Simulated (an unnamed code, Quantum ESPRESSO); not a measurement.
# Nb(110), 5 layers, one monolayer of B on top sites: vacuum level and surface dipole, part 2 of 5

Wanted: work functions and the surface dipole of Nb(110), 5 layers, one monolayer of B on top sites at several levels, with their cost.

Quantum ESPRESSO 7.5; plane-wave DFT, PBE, GBRV ultrasoft pseudopotentials; geometry and cross-check by the unnamed code with PAW datasets.

So far. Step 2 (Relaxation with the unnamed code): The relaxation lowers the energy by 35 meV an atom. Held were the atoms numbered 1, 2 and 3; the forces quoted are those on the free ones.

## Step 3: Ground state

The two faces differ, so the slab has a dipole. tefield with eamp = 0 and dipfield cancel the false field of the periodic images; the ramp (emaxpos, eopreg) must lie in the vacuum. pw.x drops all symmetry for this, which costs k-points.

Level of this step: plane-wave DFT, PBE, GBRV ultrasoft pseudopotentials (Quantum ESPRESSO 7.5).

The input, scf.in:

```
&control
  prefix = 'scf'
  outdir = './out'
  pseudo_dir = './pseudo'
  calculation = 'scf'
  tprnfor = .true.
  tefield = .true.
  dipfield = .true.
/
&system
  ibrav = 0
  nat = 6
  ntyp = 2
  ecutwfc = 40
  ecutrho = 200
  occupations = 'smearing'
  smearing = 'mv'
  degauss = 0.02
  edir = 3
  emaxpos = 0.97
  eopreg = 0.04
  eamp = 0.0
/
&electrons
  conv_thr = 1e-07
  mixing_beta = 0.4
  electron_maxstep = 120
  mixing_mode = 'local-TF'
/
ATOMIC_SPECIES
  Nb  92.9064  nb_pbe_v1.uspp.F.UPF
  B   10.8100  b_pbe_v1.4.uspp.F.UPF
CELL_PARAMETERS angstrom
  2.33345237790000 -1.65000000000000 0.00000000000000
  2.33345237790000 1.65000000000000 0.00000000000000
  0.00000000000000 0.00000000000000 28.33380951170000
ATOMIC_POSITIONS crystal
  Nb  0.000000000000 0.000000000000 0.292936253300
  Nb  0.500000000000 0.500000000000 0.375292012000
  Nb  0.000000000000 0.000000000000 0.457647770600
  Nb  0.500000000000 0.500000000000 0.541537369980
  Nb  -0.000000000000 0.000000000000 0.621758551150
  B   -0.000000000000 -0.000000000000 0.698951318753
K_POINTS automatic
  10 10 1 0 0 0
```

The run is started by

```console
> OMP_NUM_THREADS=1 mpirun -n 4 pw.x -nk 4 -in scf.in > scf.out
```

Log:

```text
Program PWSCF v.7.5 starts
[citation notice left out]

     Parallel version (MPI & OpenMP), running on       4 processor cores
     Number of MPI processes:                 4
     Threads/MPI process:                     1

     MPI processes distributed on     1 nodes
[...]
Current dimensions of program PWSCF are:
     Max number of different atomic species (ntypx) = 10
     Max number of k-points (npk) =  40000
     Max angular momentum in pseudopotentials (lmaxx) =  4
     Presently no symmetry can be used with electric field

     K-points division:     npool     =       4
     Subspace diagonalization in iterative solution of the eigenvalue problem:
     a serial algorithm will be used

     G-vector sticks info
     --------------------
     sticks:   dense  smooth     PW     G-vecs:    dense   smooth      PW
     Sum         437     345    117                70217    50303    9411

     Using Slab Decomposition

     bravais-lattice index     =            0
     lattice parameter (alat)  =       5.4006  a.u.
     unit-cell volume          =    1472.3615 (a.u.)^3
     number of atoms/cell      =            6
     number of atomic types    =            2
     number of electrons       =        68.00
     number of Kohn-Sham states=           41
     kinetic-energy cutoff     =      40.0000  Ry
     charge density cutoff     =     200.0000  Ry
     scf convergence threshold =      1.0E-07
     mixing beta               =       0.4000
     number of iterations used =            8  local-TF  mixing
     Exchange-correlation=  SLA  PW   PBX  PBC
                           (   1   4   3   4   0   0   0)

     celldm(1)=   5.400618  celldm(2)=   0.000000  celldm(3)=   0.000000
     celldm(4)=   0.000000  celldm(5)=   0.000000  celldm(6)=   0.000000

     crystal axes: (cart. coord. in units of alat)
               a(1) = (   0.816497  -0.577350   0.000000 )
               a(2) = (   0.816497   0.577350   0.000000 )
               a(3) = (   0.000000   0.000000   9.914262 )

     reciprocal axes: (cart. coord. in units 2 pi/alat)
               b(1) = (  0.612372 -0.866025  0.000000 )
               b(2) = (  0.612372  0.866025 -0.000000 )
               b(3) = ( -0.000000  0.000000  0.100865 )

     PseudoPot. # 1 for Nb read from file:
     ./pseudo/nb_pbe_v1.uspp.F.UPF
     Pseudo is Ultrasoft + core correction, Zval = 13.0
     Generated by new atomic code, or converted to UPF format
     Using radial grid of  887 points,  6 beta functions with:
                l(1) =   0
                l(2) =   0
                l(3) =   1
                l(4) =   1
                l(5) =   2
                l(6) =   2
     Q(r) pseudized with  6 coefficients,  rinner =    1.000   1.000   1.000
                                                       1.000   1.000

     PseudoPot. # 2 for B  read from file:
     ./pseudo/b_pbe_v1.4.uspp.F.UPF
     Pseudo is Ultrasoft + core correction, Zval =  3.0
     Generated by new atomic code, or converted to UPF format
     Using radial grid of  781 points,  4 beta functions with:
                l(1) =   0
                l(2) =   0
                l(3) =   1
                l(4) =   1
     Q(r) pseudized with  8 coefficients,  rinner =    1.100   1.100   1.100

     atomic species   valence    mass     pseudopotential
     Nb               13.00    92.90640     Nb( 1.00)
     B                 3.00    10.81000     B ( 1.00)

     No symmetry found

   Cartesian axes

     site n.     atom                  positions (alat units)
         1        Nb     tau(   1) = (   0.0000000   0.0000000   2.9042468  )
         2        Nb     tau(   2) = (   0.8164966   0.0000000   3.7207434  )
         3        Nb     tau(   3) = (   0.0000000   0.0000000   4.5372400  )
         4        Nb     tau(   4) = (   0.8164966   0.0000000   5.3689435  )
         5        Nb     tau(   5) = (   0.0000000   0.0000000   6.1642773  )
         6        B      tau(   6) = (   0.0000000   0.0000000   6.9295866  )

     number of k points=    52  Marzari-Vanderbilt smearing, width (Ry)=  0.0200
                       cart. coord. in units 2pi/alat
        k(    1) = (   0.0000000   0.0000000   0.0000000), wk =   0.0200000
        k(    2) = (   0.0612372   0.0866025   0.0000000), wk =   0.0400000
        k(    3) = (   0.1224745   0.1732051   0.0000000), wk =   0.0400000
        k(    4) = (   0.1837117   0.2598076   0.0000000), wk =   0.0400000
        k(    5) = (   0.2449490   0.3464102   0.0000000), wk =   0.0400000
        k(    6) = (  -0.3061862  -0.4330127   0.0000000), wk =   0.0200000
        k(    7) = (   0.0612372  -0.0866025   0.0000000), wk =   0.0400000
        k(    8) = (   0.1224745   0.0000000   0.0000000), wk =   0.0400000
        k(    9) = (   0.1837117   0.0866025   0.0000000), wk =   0.0400000
        k(   10) = (   0.2449490   0.1732051   0.0000000), wk =   0.0400000
[...]
k(   52) = (  -0.6123724   0.0000000   0.0000000), wk =   0.0200000

     Dense  grid:    70217 G-vectors     FFT dimensions: (  25,  25, 243)

     Smooth grid:    50303 G-vectors     FFT dimensions: (  24,  24, 216)

     Check: negative core charge=   -0.000001

     Initial potential from superposition of free atoms

     starting charge      67.9861, renormalised to      68.0000

     negative rho (up, down):  3.066E-03 0.000E+00

     Adding external electric field

     Computed dipole along edir(3) :
        Dipole               -0.0043 Ry au,         -0.0109 Debye
        Dipole field         -0.0000 Ry au,

        Potential amp.        0.0038 Ry
        Total length         51.4014 bohr

     Starting wfcs are   69 randomized atomic wfcs

     Self-consistent Calculation

     iteration #  1     ecut=    40.00 Ry     beta= 0.40
     Davidson diagonalization with overlap
     ethr =  1.00E-02,  avg # of iterations =  2.0

     negative rho (up, down):  1.257E-03 0.000E+00

     Adding external electric field

     Computed dipole along edir(3) :
        Dipole               -0.0105 Ry au,         -0.0266 Debye
        Dipole field         -0.0001 Ry au,

        Potential amp.        0.0092 Ry
        Total length         51.4014 bohr

     total energy              =    -595.73648419 Ry
[...]
total energy              =    -595.68626452 Ry
     estimated scf accuracy    <       0.00675244 Ry

     iteration # 14     ecut=    40.00 Ry     beta= 0.40
[...]
negative rho (up, down):  2.154E-03 0.000E+00

[...]
Dipole               -0.0533 Ry au,         -0.1355 Debye
[...]
total energy              =    -595.68629025 Ry
     estimated scf accuracy    <       0.00023095 Ry

     iteration # 15     ecut=    40.00 Ry     beta= 0.40
[...]
negative rho (up, down):  2.905E-03 0.000E+00

[...]
Dipole               -0.0607 Ry au,         -0.1542 Debye
[...]
total energy              =    -595.68628465 Ry
     estimated scf accuracy    <       0.00222437 Ry

     iteration # 16     ecut=    40.00 Ry     beta= 0.40
[...]
negative rho (up, down):  3.077E-03 0.000E+00

[...]
Dipole               -0.0646 Ry au,         -0.1643 Debye
[...]
total energy              =    -595.68629149 Ry
     estimated scf accuracy    <       0.00005916 Ry

     iteration # 17     ecut=    40.00 Ry     beta= 0.40
[...]
negative rho (up, down):  3.197E-03 0.000E+00

[...]
Dipole               -0.0666 Ry au,         -0.1692 Debye
[...]
total energy              =    -595.68629159 Ry
     estimated scf accuracy    <       0.00001568 Ry

     iteration # 18     ecut=    40.00 Ry     beta= 0.40
[...]
negative rho (up, down):  3.193E-03 0.000E+00

[...]
Dipole               -0.0672 Ry au,         -0.1707 Debye
[...]
total energy              =    -595.68629217 Ry
     estimated scf accuracy    <       0.00000349 Ry

     iteration # 19     ecut=    40.00 Ry     beta= 0.40
[...]
negative rho (up, down):  3.206E-03 0.000E+00

[...]
Dipole               -0.0675 Ry au,         -0.1715 Debye
[...]
total energy              =    -595.68629231 Ry
     estimated scf accuracy    <       0.00000184 Ry

     iteration # 20     ecut=    40.00 Ry     beta= 0.40
[...]
negative rho (up, down):  3.197E-03 0.000E+00

[...]
Dipole               -0.0677 Ry au,         -0.1720 Debye
[...]
total energy              =    -595.68629236 Ry
     estimated scf accuracy    <       0.00000037 Ry

     iteration # 21     ecut=    40.00 Ry     beta= 0.40
[...]
negative rho (up, down):  3.194E-03 0.000E+00

[...]
Dipole               -0.0683 Ry au,         -0.1736 Debye
[...]
End of self-consistent calculation

          k = 0.0000 0.0000 0.0000 (  6353 PWs)   bands (ev):

   -49.5143 -49.3055 -49.2455 -49.1574 -49.0997 -25.9661 -25.8063 -25.4565
   -25.1529 -25.0489 -25.0291 -24.9009 -24.8790 -24.7565 -24.7556 -24.6686
   -24.6558 -24.6369 -24.6298 -24.6070  -2.3955  -0.5002   0.3202   1.1981
     1.4133   1.5566   3.4913   3.7461   3.8336   4.2539   4.7095   4.8269
     5.2146   5.2366   5.2984   5.6827   6.0279   6.3697   6.8522   7.6560
     7.7157

          k = 0.0612 0.0866 0.0000 (  6350 PWs)   bands (ev):

   -49.5015 -49.2892 -49.2322 -49.1481 -49.0928 -25.9337 -25.7893 -25.4763
   -25.2139 -25.1083 -25.0549 -24.9291 -24.8975 -24.8505 -24.7431 -24.7252
   -24.6920 -24.6856 -24.6667 -24.6415  -2.2303  -0.2109   0.5886   1.4786
     1.7008   1.8471   3.5598   3.7805   3.9037   4.2858   4.6045   4.8479
     4.9267   5.0969   5.3950   5.6206   5.7177   6.2476   6.5602   7.4947
     7.6044

          k = 0.1225 0.1732 0.0000 (  6311 PWs)   bands (ev):

   -49.4679 -49.2449 -49.1966 -49.1244 -49.0761 -25.8517 -25.7516 -25.5619
   -25.4108 -25.2645 -25.1958 -25.0504 -25.0110 -24.9742 -24.8736 -24.7937
   -24.7577 -24.7378 -24.6799 -24.6615  -1.7574   0.5432   1.2126   2.0427
     2.3830   2.4800   3.6679   3.7245   4.0262   4.3663   4.4262   4.4753
     4.7026   4.8886   4.9453   5.2022   5.4667   6.2344   7.1252   7.4486
     7.5466

          k = 0.1837 0.2598 0.0000 (  6284 PWs)   bands (ev):

   -49.4259 -49.1851 -49.1504 -49.0970 -49.0595 -25.8243 -25.7557 -25.7105
   -25.6507 -25.4904 -25.4202 -25.2639 -25.1176 -25.0257 -24.9458 -24.8850
   -24.7797 -24.7399 -24.6858 -24.6695  -1.0308   1.3961   1.6461   2.1405
     2.6157   2.8375   3.6419   3.8054   3.8595   3.9819   4.2128   4.3703
     4.6316   4.8843   5.0313   5.2139   5.6540   7.1656   7.3686   7.7023
     7.8288

          k = 0.2449 0.3464 0.0000 (  6297 PWs)   bands (ev):

   -49.3916 -49.1268 -49.1089 -49.0796 -49.0545 -25.9803 -25.8996 -25.8458
   -25.7999 -25.6767 -25.4736 -25.2881 -25.1594 -25.0715 -25.0211 -24.9527
   -24.7720 -24.7389 -24.6942 -24.6733  -0.1632   1.5906   1.7187   2.0141
     2.3822   2.7888   3.1314   3.5311   3.5988   3.7324   3.7565   4.5631
     4.6106   5.4471   5.5568   6.3566   6.5042   7.5005   7.7085   7.8496
     7.9914

          k =-0.3062-0.4330 0.0000 (  6290 PWs)   bands (ev):

   -49.3784 -49.0898 -49.0890 -49.0848 -49.0592 -26.0588 -25.9698 -25.9030
   -25.8799 -25.7674 -25.4345 -25.2167 -25.1880 -25.0984 -25.0914 -24.9658
   -24.7572 -24.7499 -24.6947 -24.6760   0.3835   1.4763   1.6576   1.9368
     2.3122   2.6373   2.7474   3.4558   3.4835   3.5990   3.6261   4.4959
     4.8831   5.7321   5.7600   6.9751   7.0051   7.6206   7.9967   8.0343
     8.1704

[...]
the Fermi energy is     5.1114 ev

!    total energy              =    -595.68629237 Ry
     estimated scf accuracy    <       0.00000002 Ry
     smearing contrib. (-TS)   =       0.00114329 Ry
     internal energy E=F+TS    =    -595.68743566 Ry

     The total energy is F=E-TS. E is the sum of the following terms:
     one-electron contribution =   -6151.54633132 Ry
     hartree contribution      =    3081.11162000 Ry
     xc contribution           =     -94.63545172 Ry
     ewald contribution        =    2569.38268758 Ry
     electric field correction =       0.00003980 Ry

     convergence has been achieved in  21 iterations

     negative rho (up, down):  3.194E-03 0.000E+00

     Forces acting on atoms (cartesian axes, Ry/au):

     atom    1 type  1   force =    -0.00000020   -0.00000017    0.01339606
     atom    2 type  1   force =     0.00000014    0.00000004   -0.01577396
     atom    3 type  1   force =     0.00000025   -0.00000010    0.00325979
     atom    4 type  1   force =     0.00000004    0.00000005    0.00126376
     atom    5 type  1   force =    -0.00000018    0.00000016   -0.00150675
     atom    6 type  2   force =    -0.00000004    0.00000002   -0.00063890

     Total force =     0.021052     Total SCF correction =     0.000899

[...]
=------------------------------------------------------------------------------=
   JOB DONE.
=------------------------------------------------------------------------------=
[key lines of the parts left out:]
Dipole field         -0.0006 Ry au,
```

Hardware: 4 MPI ranks of Arm Neoverse V2, shared host.

This step gave:

```
free energy             : -8104.7249 eV
Fermi energy            : 5.111 eV
dipole along the normal : -0.03614 e·Å
```

The run needed 21 iterations to bring the estimated error under 1e-07 Ry; the largest force on any atom, held or free, is 0.41 eV/Å.

## Step 4: Potential by pp.x

The vacuum level is read from the electrostatic potential (plot_num = 11), averaged over planes.

The input, pot.in:

```
&inputpp
  prefix = 'scf'
  outdir = './out'
  filplot = 'pot.dat'
  plot_num = 11
/
```

The run is started by

```console
> OMP_NUM_THREADS=1 mpirun -n 4 pp.x -in pot.in > pot.out
```

Log:

```text
[banner, memory and clock lines left out]
Program POST-PROC v.7.5 starts

          URL

     ./out/scf.save/

     IMPORTANT: XC functional enforced from input :
     Exchange-correlation= PBE
                           (   1   4   3   4   0   0   0)
     Any further DFT definition will be discarded
     Please, verify this is what you really want

     Check: negative core charge=   -0.000001

     negative rho (up, down):  3.194E-03 0.000E+00

     Adding external electric field

     Computed dipole along edir(3) :
        Dipole               -0.0683 Ry au,         -0.1736 Debye
        Dipole field         -0.0006 Ry au,

        Potential amp.        0.0599 Ry
        Total length         51.4014 bohr

     Calling punch_plot, plot_num =  11

     Adding external electric field

     Computed dipole along edir(3) :
        Dipole               -0.0683 Ry au,         -0.1736 Debye
        Dipole field         -0.0006 Ry au,

        Potential amp.        0.0599 Ry
        Total length         51.4014 bohr

     Writing data to file  pot.dat
     Message from routine chdens:
     namelist plot not found or invalid, exiting
```

This step gave:

| Item | Value |
| --- | --- |
| work function of the upper face | 5.443 eV |
| slope of the potential above | 4.87e-5 eV/Å |
| upper vacuum line continued to the top atoms, over the Fermi level | 5.443 eV |
| work function of the lower face | 4.593 eV |
| slope of the potential below | -7.95e-4 eV/Å |
| lower vacuum line continued to the bottom atoms, over the Fermi level | 4.589 eV |

The potential energy, planar mean oscillates, so the rows of the table below give means over windows of 2.33 Å about each position, cut where the curve ends. Its maxima inside the range that stand out by 2 % of the span (Å: eV): 9.4: -1.12, 11.8: -1.17, 14.1: -0.921, 16.4: -1.76, 19.0: 1.39. Its minima: 8.3: -31.2, 10.6: -31.1, 12.9: -31.0, 15.4: -30.9, 17.6: -31.0, 19.8: -7.26.

Electrostatic potential energy of an electron, with the sawtooth; zero at the Fermi level. Table of potential energy, planar mean by z; means over each step:

```tsv
z (Å)	potential energy, planar mean (eV)
1.17	4.61
3.50	4.59
5.83	3.96
8.16	-13.8
10.48	-13.9
12.82	-13.9
15.14	-13.9
17.48	-13.9
19.80	-1.25
22.13	5.25
24.46	5.44
26.80	5.41
```

Electrostatic potential energy in the ca plane at fractional y = 0.000, with atoms of Nb and B within 0.2 Å of it. With pseudopotentials it is smooth inside the atoms' cores, unlike the true potential.

Ten even steps from '0' (-114 eV) to '9' (5 eV), each cell a mean:
```
99997300389999999720058864589999999999999999
99998644789999999864479987899999999999999999
99999888899999999988899999999999999999999999
99999999999999999999999999999999999999999999
99999988999999999998999999999999999999999999
99999866899999999876689998999999999999999999
99998401489999999730168975689999999999999999
99997200279999999600048863489999999999999999
```
Columns run along c (16.0 Å, from fractional 0.38 to 0.94 of the cell; values clipped at the 3rd and 97th percentile), rows up along a (2.9 Å). Atoms in or near the plane, at fractional coordinates: Nb at (0.46, 0.00), Nb at (0.62, 0.00), B at (0.70, 0.00).

The vacuum is flat to 0.8 meV/Å, so its level is well defined. Inside the slab the curve depends on the local part of the pseudopotentials; only the vacuum level has a meaning of its own.

## Step 5: Planar and running averages

A running mean over one period damps the atomic wiggles and leaves the mean of this pseudopotential's potential.

The input, avg.in:

```
1
pot.dat
1.0
486
3
4.4095859191
```

The run is started by

```console
> OMP_NUM_THREADS=1 average.x < avg.in > avg.out
```

Log:

```text
[banner, memory and clock lines left out]
Program AVERAGE v.7.5 starts

          URL

     Reading header from file  pot.dat
     Reading data from file  pot.dat
     Output written to file avg.dat

[...]
```

This step gave:

| Quantity | Value |
| --- | --- |
| average.x's running mean inside the slab, on the run's own zero | -8.737 eV |
| mean potential by an exact Fourier window inside the slab, on the run's own zero | -8.737 eV |

The potential energy (planar mean) oscillates, so the rows of the table below give means over windows of 2.36 Å about each position, cut where the curve ends. Its maxima inside the range that stand out by 2 % of the span (Å: eV): 9.4: -1.12, 11.8: -1.17, 14.2: -0.870, 16.5: -1.71, 18.9: 1.42. Its minima: 8.3: -31.2, 10.6: -31.1, 12.9: -31.0, 15.3: -31.1, 17.7: -30.9, 19.8: -7.26.

Electrostatic potential energy of an electron, with the sawtooth; zero at the Fermi level; window 2.3335 Å. Potential energy against z; means over each step:

```tsv
z (Å)	planar mean (eV)	running mean (eV)
1.18	4.61	4.66
3.54	4.59	4.58
5.90	3.83	2.70
8.26	-13.8	-12.5
10.62	-13.7	-13.8
12.98	-13.7	-13.7
15.34	-13.8	-14.0
17.70	-13.5	-12.8
20.06	-0.762	-1.00
22.42	5.35	5.12
24.78	5.44	5.44
27.14	5.34	5.28
```

Where the running mean is not flat inside, average.x's window, rounded to the grid, doesn't match the spacings there.

(Continued in part 3 of 5.)

[Logs are printed without paths, hosts, clocks, repeated set-up lines and the standing remarks that a program may print on its own settings, such as how far it seeks lower states.]

[Hosts, paths, dates, database ids (printed as entryN), source tags and the programs' standing remarks are cut or masked in the printed files.]

[Maps of the electrostatic potential energy from the unnamed code leave out the sawtooth potential of an applied field or a dipole correction, so their vacuum need not be flat; planar profiles and work functions include it.]
